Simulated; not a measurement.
**GdCd in the CsCl-type structure**

Level of theory: DFT, PBE+U (U_eff = 6 eV on Gd 4f), scalar-relativistic, collinear spin; plane waves to 420 eV with PAW datasets, 8×8×8 k-mesh, Gaussian smearing of 0.05 eV; PAW files: the program's generated set soft_2.

```cif
data_structure
_symmetry_space_group_name_H-M 'Pm-3m'
_symmetry_Int_Tables_number 221
_cell_length_a 3.7857
_cell_length_b 3.7857
_cell_length_c 3.7857
_cell_angle_alpha 90.000
_cell_angle_beta 90.000
_cell_angle_gamma 90.000
_cell_volume 54.25
loop_
_atom_site_label
_atom_site_type_symbol
_atom_site_symmetry_multiplicity
_atom_site_Wyckoff_symbol
_atom_site_fract_x
_atom_site_fract_y
_atom_site_fract_z
_atom_site_occupancy
Gd1 Gd 1 a 0.00000 0.00000 0.00000 1
Cd1 Cd 1 b 0.50000 0.50000 0.50000 1
```

The cell came from substitution into a structure type; whether the compound takes it is for experiment to say.

Magnetic state: ferromagnetic, site spin moments Gd 7.40; Cd 0.07 μB.

Task: Which orbitals carry the states at the Fermi level, and how many states are there?

Result: Within 0.1 eV of it: Gd 5d 91 % (shares among the projected shells). The Fermi level sits on a steep edge: the density of states is 1.5, 1.2 and 0.8 states/eV per cell at −0.1, 0 and +0.1 eV.

Density of states (tetrahedra, averaged over 0.5 eV; states/eV per cell of 2 atoms; energy in eV from the Fermi level; projections on Löwdin-orthogonalised atomic orbitals, summed over sites):

```csv
E,total,Gd 4f down,Gd 5d up,Gd 5d down,Cd 5s,Gd 6s
-6.60,0.0,0.0,0.0,0.0,0.0,0.0
-6.10,0.2,0.0,0.0,0.0,0.1,0.1
-5.60,0.3,0.0,0.0,0.0,0.1,0.1
-5.10,0.4,0.0,0.0,0.0,0.2,0.1
-4.60,0.5,0.0,0.0,0.0,0.3,0.2
-4.10,0.8,0.0,0.1,0.1,0.5,0.1
-3.60,1.2,0.0,0.2,0.2,0.6,0.1
-3.10,0.5,0.0,0.1,0.2,0.2,0.0
-2.60,0.3,0.0,0.1,0.1,0.1,0.1
-2.10,0.4,0.0,0.1,0.1,0.0,0.1
-1.60,1.0,0.0,0.5,0.1,0.0,0.3
-1.10,1.3,0.0,0.5,0.3,0.0,0.2
-0.60,1.7,0.0,0.7,0.5,0.0,0.2
-0.10,1.7,0.0,1.0,0.3,0.0,0.0
0.40,1.3,0.0,0.4,0.5,0.0,0.0
0.90,2.0,0.0,0.9,0.8,0.0,0.1
1.40,1.6,0.0,0.8,0.3,0.1,0.1
1.90,2.6,0.2,0.7,1.1,0.1,0.2
2.40,2.9,0.6,1.0,0.8,0.1,0.1
2.90,13.7,12.2,0.6,0.5,0.0,0.1
3.40,2.1,0.6,0.3,0.7,0.1,0.1
3.90,1.5,0.1,0.1,0.8,0.1,0.1
```

Scalar-relativistic only: spin–orbit splittings of the heavy atoms' levels are missing. The run wasn't fully tested for a lower electronic state. Site moments are of spin, integrated over atomic spheres.

Run time: the run behind this (2 atoms in its input, 2 SCF iterations) took 17 s on 2 threads of Arm Neoverse V2, with a peak memory of 0.51 GiB. Launch command: `dft run input.yaml --threads 2 --pin off --max-ram 2662MiB --backend cpu --events-out ev --progress --plain --runs-dir out`. The host was shared, and the program was a development build.
